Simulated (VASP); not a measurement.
# Y (an interface model) in VASP: a series of runs

Runs on Y (an interface model). Level: PBEsol. Tasks: relaxation of cell and atoms, single point.

Everything below comes from runs of VASP 6.6.1. Logs are shortened: lines on timing, memory, paths and dates and some standing lists are left out, and cuts for length are marked.

**1. The crystal as given**

The cell holds a interface, 8 atoms: a = 3.587 Å, b = 3.587 Å, c = 22.398 Å, α = 90.00°, β = 90.00°, γ = 120.00°.

The cell was built by a generator and needn't be a form met in nature.

**2. Relaxation of cell and atoms, PBEsol**

The input, INCAR:

```
SYSTEM = Y
  PREC = Accurate
  ENCUT = 520
  EDIFF = 1E-6
  ISMEAR = 1
  SIGMA = 0.1
  LREAL = .False.
  LASPH = .True.
  NELM = 120
  ALGO = Normal
  ISIF = 3
  LWAVE = .False.
  LCHARG = .False.
  GGA = PS
  IBRION = 2
  NSW = 90
  EDIFFG = -0.01
  LATTICE_CONSTRAINTS = .FALSE. .FALSE. .TRUE.
  KPAR = 2
```

The input, KPOINTS:

```
regular mesh
0
Gamma
  15 15 4
  0 0 0
```

The input, POSCAR:

```
Y
1.0
    3.5869355400      0.0000000000      0.0000000000
   -1.7934677700      3.1063773500      0.0000000000
    0.0000000000      0.0000000000     22.3984197000
Y
8
Direct
    0.0000000000      0.0000000000      0.0000000000
    0.3333330000      0.6666670000      0.1250000000
    0.0000000000      0.0000000000      0.2500000000
    0.3333330000      0.6666670000      0.3750000000
    0.6666670000      0.3333330000      0.5000000000
    0.3333330000      0.6666670000      0.6250000000
    0.6666670000      0.3333330000      0.7500000000
    0.3333330000      0.6666670000      0.8750000000
```

Potentials or basis: VASP PAW PBE potentials, release 64 (Y_sv).

Run with:

```
$ cat potpaw_PBE.64/Y_sv/POTCAR > POTCAR
$ mpirun -np 2 vasp_std > vasp.out
```

OUTCAR:

```text
SYSTEM = Y
   PREC = Accurate
   ENCUT = 520
   EDIFF = 1E-6
   ISMEAR = 1
   LREAL = .False.
   LASPH = .True.
   NELM = 120
   ISIF = 3
   GGA = PS
   IBRION = 2
   NSW = 90
   EDIFFG = -0.01

 ion  position               nearest neighbor table
   1  0.000  0.000  0.000-   2 3.48   8 3.48   2 3.48   8 3.48   2 3.48   8 3.48
   2  0.333  0.667  0.125-   1 3.48   3 3.48   1 3.48   3 3.48   1 3.48   3 3.48
   3  0.000  0.000  0.250-   2 3.48   4 3.48   2 3.48   4 3.48   2 3.48   4 3.48
   4  0.333  0.667  0.375-   3 3.48   5 3.48   5 3.48   3 3.48   3 3.48   5 3.48
   5  0.667  0.333  0.500-   4 3.48   6 3.48   4 3.48   6 3.48   4 3.48   6 3.48
   6  0.333  0.667  0.625-   5 3.48   7 3.48   5 3.48   7 3.48   5 3.48   7 3.48
   7  0.667  0.333  0.750-   6 3.48   8 3.48   6 3.48   8 3.48   6 3.48   8 3.48
   8  0.333  0.667  0.875-   1 3.48   7 3.48   7 3.48   1 3.48   1 3.48   7 3.48

  LATTYP: Found a hexagonal cell.
 ALAT       =     3.5869355400
 C/A-ratio  =     6.2444444430

  Lattice vectors:

 A1 = (   3.5869355400,   0.0000000000,   0.0000000000)
 A2 = (  -1.7934677700,   3.1063773500,   0.0000000000)
 A3 = (   0.0000000000,   0.0000000000,  22.3984197000)

Analysis of symmetry for initial positions (statically):
=====================================================================
 Subroutine PRICEL returns:
 Original cell was already a primitive cell.

 Routine SETGRP: Setting up the symmetry group for a
 hexagonal supercell.

 Subroutine GETGRP returns: Found 24 space group operations
 (whereof  6 operations were pure point group operations)
 out of a pool of 24 trial point group operations.

The static configuration has the point symmetry C_3v.
 The point group associated with its full space group is D_6h.

Analysis of symmetry for dynamics (positions and initial velocities):
=====================================================================
 Subroutine PRICEL returns:
 Original cell was already a primitive cell.

 Routine SETGRP: Setting up the symmetry group for a
 hexagonal supercell.

 Subroutine GETGRP returns: Found 24 space group operations
 (whereof  6 operations were pure point group operations)
 out of a pool of 24 trial point group operations.

The dynamic configuration has the point symmetry C_3v.
 The point group associated with its full space group is D_6h.

 Subroutine INISYM returns: Found 24 space group operations
 (whereof  6 operations are pure point group operations),
 and found     1 'primitive' translations

----------------------------------------------------------------------------------------

[... 130 lines left out ...]
   LHFCALC =     F    Hartree Fock is set to
   AEXX    =    0.0000 exact exchange contribution
   IVDW    =     0    specifies the selected vdW correction
   LEPSILON=     F    determine dielectric tensor
   LRPA    =     F    only Hartree local field effects (RPA)
 conjugate gradient relaxation of ions
 non-spin polarized calculation
 Methfessel and Paxton  Order N= 1 SIGMA  =   0.10
  energy-cutoff  :      520.00
  volume of cell :      249.57
 maximum number of plane-waves:      6815
 NGX is ok and might be reduce to    28
   NGX = 13   NGY = 13   NGZ = 83

--------------------------------------- Ionic step        1  -------------------------------------------

 number of electron      88.0000005 magnetization

 Free energy of the ion-electron system (eV)
  ---------------------------------------------------
  ext. energy  EPLUGINS =         0.00000000
  ---------------------------------------------------
  free energy    TOTEN  =       -54.54845777 eV

  energy without entropy =      -54.54581741  energy(sigma->0) =      -54.54757765

------------------------ aborting loop because EDIFF is reached ----------------------------------------

  FORCE on cell =-STRESS in cart. coord.  units (eV):
  Direction    XX          YY          ZZ          XY          YZ          ZX
  --------------------------------------------------------------------------------------
  -------------------------------------------------------------------------------------
  Total       -0.9820239     -0.9820239      0.3144699      0.0000000      0.0000000      0.0000000
  in kB       -6.3043089     -6.3043091      2.0188057      0.0000000      0.0000000      0.0000000
  external PRESSURE =      -3.5299374 kB  Pullay stress =       0.0000000 kB
[... 107 lines left out ...]
  FREE ENERGIE OF THE ION-ELECTRON SYSTEM (eV)
  ---------------------------------------------------
  free  energy   TOTEN  =       -54.5490356807 eV

  energy  without entropy=      -54.5464275739  energy(sigma->0) =      -54.54816631

[... ionic steps 4 to 7 ...]

--------------------------------------- Ionic step        8  -------------------------------------------

 number of electron      88.0000005 magnetization

------------------------ aborting loop because EDIFF is reached ----------------------------------------
[... 79 lines left out ...]
--------------------------------------- Ionic step       10  -------------------------------------------

 number of electron      88.0000004 magnetization

 Free energy of the ion-electron system (eV)
  ---------------------------------------------------
  ext. energy  EPLUGINS =         0.00000000
  ---------------------------------------------------
  free energy    TOTEN  =       -54.54917902 eV

  energy without entropy =      -54.54646810  energy(sigma->0) =      -54.54827538

 E-fermi :   3.1439     XC(G=0):  -9.7269

 val. band max:        3.1369570167   @ k =   0.4000   0.2000   0.2500
 cond. band min:       3.1460603353   @ k =   0.4667  -0.0000   0.2500
 fundamental gap:      0.0091033186
 Fermi energy:         3.1439391596

 k-point     1 :       0.0000    0.0000    0.0000
  band No.  band energies     occupation
      1     -39.3450      2.00000
      2     -39.3372      2.00000
      3     -39.3231      2.00000
      4     -39.2969      2.00000
      5     -39.2967      2.00000
      6     -39.2708      2.00000
[... 1309 lines left out ...]
     51       4.0483     -0.00000
     52       4.0749     -0.00000

 [... further k-points ...]

------------------------ aborting loop because EDIFF is reached ----------------------------------------

  FORCE on cell =-STRESS in cart. coord.  units (eV):
  Direction    XX          YY          ZZ          XY          YZ          ZX
  --------------------------------------------------------------------------------------
  -------------------------------------------------------------------------------------
  Total       -1.0235653     -1.0235653      0.0600932      0.0000000     -0.0000000      0.0000000
  in kB       -6.5568056     -6.5568058      0.3849483      0.0000000     -0.0000000      0.0000000
  external PRESSURE =      -4.2428877 kB  Pullay stress =       0.0000000 kB
[... 23 lines left out ...]
  FREE ENERGIE OF THE ION-ELECTRON SYSTEM (eV)
  ---------------------------------------------------
  free  energy   TOTEN  =       -54.5491790248 eV

  energy  without entropy=      -54.5464681007  energy(sigma->0) =      -54.54827538

 reached required accuracy - stopping structural energy minimisation
```

Wall time 40 min (2 MPI ranks of AMD EPYC 9R14 (Zen 4), shared host); peak memory 0.9 GiB.

What came out:

| Item | Value |
| --- | --- |
| Free energy | -54.5492 eV |
| Relaxed volume | 31.26 Å³/atom |
| Relaxed cell | a = 3.587 Å, b = 3.587 Å, c = 22.447 Å, α = 90.00°, β = 90.00°, γ = 120.00° |
| Space group after relaxing (to 0.05 Å) | P6_3/mmc (No. 194) |
| Energy gained by relaxing | 0.1 meV/atom |
| Ionic steps | 10 |
| Pressure after relaxing | -0.4 GPa |
| Largest force after relaxing | 0.006 eV/Å |
| Band gap on the k mesh | none (metal or under the smearing width) |

Forces on the atoms (eV/Å):
```
Y    0.000  0.000  0.006
Y    0.000  0.000  0.000
Y    0.000  0.000 -0.006
Y    0.000  0.000  0.000
Y    0.000  0.000  0.006
Y    0.000  0.000  0.000
Y    0.000  0.000 -0.006
Y    0.000  0.000  0.000
```

Stress tensor (GPa, compression positive):
```
-0.66  0.00  0.00
 0.00 -0.66  0.00
 0.00  0.00  0.04
```

The path:
```tsv
step	energy change (eV)	largest force (eV/Å)	pressure (GPa)	volume (Å³)
1	0.0000	0.0269	-0.35	249.57
2	-0.0005	0.0210	-0.42	250.04
3	-0.0006	0.0194	-0.46	250.24
4	-0.0006	0.0178	-0.45	250.32
5	-0.0005	0.0166	-0.49	250.47
6	-0.0006	0.0170	-0.48	250.36
7	-0.0006	0.0177	-0.48	250.34
8	-0.0007	0.0138	-0.44	250.18
9	-0.0007	0.0110	-0.42	250.06
10	-0.0007	0.0061	-0.42	250.11
```

Final structure:
```
Y
1.0
     3.58694    0.00000    0.00000
    -1.79347    3.10638    0.00000
     0.00000    0.00000   22.44688
Y
8
Direct
  0.00000 0.00000 0.00021
  0.33333 0.66667 0.12500
  0.00000 0.00000 0.24979
  0.33333 0.66667 0.37500
  0.66667 0.33333 0.50021
  0.33333 0.66667 0.62500
  0.66667 0.33333 0.74979
  0.33333 0.66667 0.87500
```

Caveat: the PAW data sets were made with another functional, which shifts forces and pressure a little.

**3. Single point, PBEsol**

This run uses another cell than the first one, of 31.26 Å³/atom, 1.002 times its volume.

The input, INCAR:

```
SYSTEM = Y
ALGO = Normal ; EDIFF = 1E-6
ENCUT = 520 ; GGA = PS
ISIF = 2 ; ISMEAR = 1
KPAR = 2 ; LASPH = .True.
LCHARG = .False. ; LREAL = .False.
LWAVE = .False. ; NELM = 100
PREC = Accurate ; SIGMA = 0.1
```

The input, KPOINTS:

```
k-points
0
Gamma
  15 15 4
  0 0 0
```

The input, POSCAR:

```
Y                                       
1.0
    3.5869355400      0.0000000000      0.0000000000
   -1.7934677700      3.1063773500      0.0000000000
    0.0000000000      0.0000000000     22.4468821956
  Y             
     8
Direct
     0.0000000000000000    0.0000000000000000    0.0002146700536292
     0.3333330000000032    0.6666669999999968    0.1250000000000000
     0.0000000000000000    0.0000000000000000    0.2497853299463708
     0.3333330000000032    0.6666669999999968    0.3750000000000000
     0.6666669999999968    0.3333330000000032    0.5002146700536293
     0.3333330000000032    0.6666669999999968    0.6250000000000000
     0.6666669999999968    0.3333330000000032    0.7497853299463707
     0.3333330000000032    0.6666669999999968    0.8750000000000000
```

Potentials or basis: VASP PAW PBE potentials, release 64 (Y_sv).

Run with:

```
$ cat potpaw_PBE.64/Y_sv/POTCAR > POTCAR
$ mpirun -np 2 vasp_std > vasp.out
```

OUTCAR:

```text
SYSTEM = Y
   EDIFF = 1E-6
   ENCUT = 520
   GGA = PS
   ISIF = 2
   ISMEAR = 1
   LASPH = .True.
   LREAL = .False.
   NELM = 100
   PREC = Accurate

 ion  position               nearest neighbor table
   1  0.000  0.000  0.000-   2 3.48   2 3.48   2 3.48   8 3.49   8 3.49   8 3.49
   2  0.333  0.667  0.125-   1 3.48   3 3.48   1 3.48   3 3.48   1 3.48   3 3.48
   3  0.000  0.000  0.250-   2 3.48   2 3.48   2 3.48   4 3.49   4 3.49   4 3.49
   4  0.333  0.667  0.375-   3 3.49   5 3.49   5 3.49   3 3.49   3 3.49   5 3.49
   5  0.667  0.333  0.500-   6 3.48   6 3.48   6 3.48   4 3.49   4 3.49   4 3.49
   6  0.333  0.667  0.625-   5 3.48   7 3.48   5 3.48   7 3.48   5 3.48   7 3.48
   7  0.667  0.333  0.750-   6 3.48   6 3.48   6 3.48   8 3.49   8 3.49   8 3.49
   8  0.333  0.667  0.875-   1 3.49   7 3.49   7 3.49   1 3.49   1 3.49   7 3.49

  LATTYP: Found a hexagonal cell.
 ALAT       =     3.5869355400
 C/A-ratio  =     6.2579552783

  Lattice vectors:

 A1 = (   3.5869355400,   0.0000000000,   0.0000000000)
 A2 = (  -1.7934677700,   3.1063773500,   0.0000000000)
[... 196 lines left out ...]
 fundamental gap:      0.0091111694
 Fermi energy:         3.1439981894

 k-point     1 :       0.0000    0.0000    0.0000
  band No.  band energies     occupation
      1     -39.3446      2.00000
      2     -39.3367      2.00000
      3     -39.3230      2.00000
      4     -39.2967      2.00000
      5     -39.2964      2.00000
      6     -39.2704      2.00000
[... 1309 lines left out ...]
     51       4.0522     -0.00000
     52       4.0856     -0.00000

 [... further k-points ...]

------------------------ aborting loop because EDIFF is reached ----------------------------------------

  FORCE on cell =-STRESS in cart. coord.  units (eV):
  Direction    XX          YY          ZZ          XY          YZ          ZX
  --------------------------------------------------------------------------------------
  -------------------------------------------------------------------------------------
  Total       -1.0305687     -1.0305687      0.0443332      0.0000000     -0.0000000     -0.0000000
  in kB       -6.6016686     -6.6016688      0.2839918      0.0000000     -0.0000000     -0.0000000
  external PRESSURE =      -4.3064485 kB  Pullay stress =       0.0000000 kB

 VOLUME and BASIS-vectors are now :
 -----------------------------------------------------------------------------
  energy-cutoff  :      520.00
  volume of cell :      250.11
      direct lattice vectors                 reciprocal lattice vectors
     3.586935540  0.000000000  0.000000000     0.278789510  0.160959196  0.000000000
    -1.793467770  3.106377350  0.000000000     0.000000000  0.321918392  0.000000000
     0.000000000  0.000000000 22.446882196     0.000000000  0.000000000  0.044549617

 POSITION                                       TOTAL-FORCE (eV/Angst)
 -----------------------------------------------------------------------------------
      0.00000      0.00000      0.00482        -0.000000     -0.000000      0.006085
     -0.00000      2.07092      2.80586        -0.000000      0.000000     -0.000000
      0.00000      0.00000      5.60690        -0.000000     -0.000000     -0.006085
     -0.00000      2.07092      8.41758         0.000000     -0.000000     -0.000000
      1.79347      1.03546     11.22826         0.000000     -0.000000      0.006085
     -0.00000      2.07092     14.02930         0.000000     -0.000000     -0.000000
      1.79347      1.03546     16.83034         0.000000      0.000000     -0.006085
     -0.00000      2.07092     19.64102         0.000000     -0.000000     -0.000000
 -----------------------------------------------------------------------------------
    total drift:                                0.002609     -0.001506     -0.000000

  FREE ENERGIE OF THE ION-ELECTRON SYSTEM (eV)
  ---------------------------------------------------
  free  energy   TOTEN  =       -54.5492196965 eV

  energy  without entropy=      -54.5465103201  energy(sigma->0) =      -54.54831657
```

OSZICAR:

```text
N       E                     dE             d eps       ncg     rms          rms(c)
DAV:   1     0.539444620794E+03    0.53944E+03   -0.44039E+04  8424   0.163E+03
DAV:   2     0.302696525285E+01   -0.53642E+03   -0.52534E+03  9336   0.410E+02
DAV:   3    -0.485155319026E+02   -0.51542E+02   -0.50191E+02 12588   0.708E+01
DAV:   4    -0.558644537731E+02   -0.73489E+01   -0.72663E+01 13640   0.248E+01
DAV:   5    -0.562559253366E+02   -0.39147E+00   -0.38779E+00 11160   0.534E+00    0.667E+01
DAV:   6    -0.548307347769E+02    0.14252E+01   -0.23046E+00 10180   0.618E+00    0.412E+01
DAV:   7    -0.548369836908E+02   -0.62489E-02   -0.52917E+00 10976   0.820E+00    0.100E+01
DAV:   8    -0.545934931840E+02    0.24349E+00   -0.25046E+00 11380   0.425E+00    0.376E+00
DAV:   9    -0.545486877733E+02    0.44805E-01   -0.33720E-01 11028   0.214E+00    0.112E+00
DAV:  10    -0.545492106587E+02   -0.52289E-03   -0.35366E-02 11416   0.765E-01    0.502E-01
DAV:  11    -0.545493171777E+02   -0.10652E-03   -0.37907E-03 11288   0.256E-01    0.359E-01
DAV:  12    -0.545492566698E+02    0.60508E-04   -0.52425E-04 13048   0.124E-01    0.205E-01
DAV:  13    -0.545492155588E+02    0.41111E-04   -0.31696E-04 11776   0.101E-01    0.380E-02
DAV:  14    -0.545492188842E+02   -0.33254E-05   -0.66333E-05 10720   0.322E-02    0.187E-02
DAV:  15    -0.545492199018E+02   -0.10177E-05   -0.49438E-06  8080   0.951E-03    0.902E-03
DAV:  16    -0.545492196965E+02    0.20534E-06   -0.22419E-06  6320   0.118E-02
   1 F= -.54549220E+02 E0= -.54548317E+02  d E =-.270938E-02
```

stdout:

```text
POSCAR found type information on POSCAR Y
 POSCAR found :  1 types and       8 ions
 scaLAPACK will be used
 -----------------------------------------------------------------------------
|                                                                             |
|                                                                             |
|     You enforced a specific xc type in the INCAR file but a different       |
|     I HOPE YOU KNOW WHAT YOU ARE DOING!                                     |
|                                                                             |
 -----------------------------------------------------------------------------

 LDA part: xc-table for (Slater+PW92), standard interpolation
 POSCAR, INCAR and KPOINTS ok, starting setup
 FFT: planning ... GRIDC
 FFT: planning ... GRID_SOFT
 FFT: planning ... GRID
 WAVECAR not read
 entering main loop
```

It took 8.2 min on 2 MPI ranks of AMD EPYC 9R14 (Zen 4), shared host; peak memory 0.84 GiB.

What came out:

| Property | Result |
| --- | --- |
| Free energy | -54.5492 eV |
| Pressure | -0.4 GPa |
| Largest force | 0.006 eV/Å |
| Band gap on the k mesh | none (metal or under the smearing width) |

Forces in eV/Å, atoms in the order of the input:
```
Y    0.000  0.000  0.006
Y    0.000  0.000  0.000
Y    0.000  0.000 -0.006
Y    0.000  0.000  0.000
Y    0.000  0.000  0.006
Y    0.000  0.000  0.000
Y    0.000  0.000 -0.006
Y    0.000  0.000  0.000
```

Stress tensor (GPa, compression positive):
```
-0.66  0.00  0.00
 0.00 -0.66  0.00
 0.00  0.00  0.03
```

Levels at points of the mesh, in eV from the Fermi level:
| k point | band 41 | band 42 | band 43 | band 44 | band 45 | band 46 | band 47 | band 48 |
| --- | --- | --- | --- | --- | --- | --- | --- | --- |
| (0.00, 0.00, 0.00) | 0.73 | 0.78 | 0.93 | 0.97 | 1.06 | 1.57 | 1.57 | 1.60 |
| (0.00, 0.00, 0.50) | 0.73 | 0.73 | 0.95 | 0.95 | 1.31 | 1.31 | 1.61 | 1.61 |

Caveat: the PAW data sets were made with another functional, which shifts forces and pressure a little.
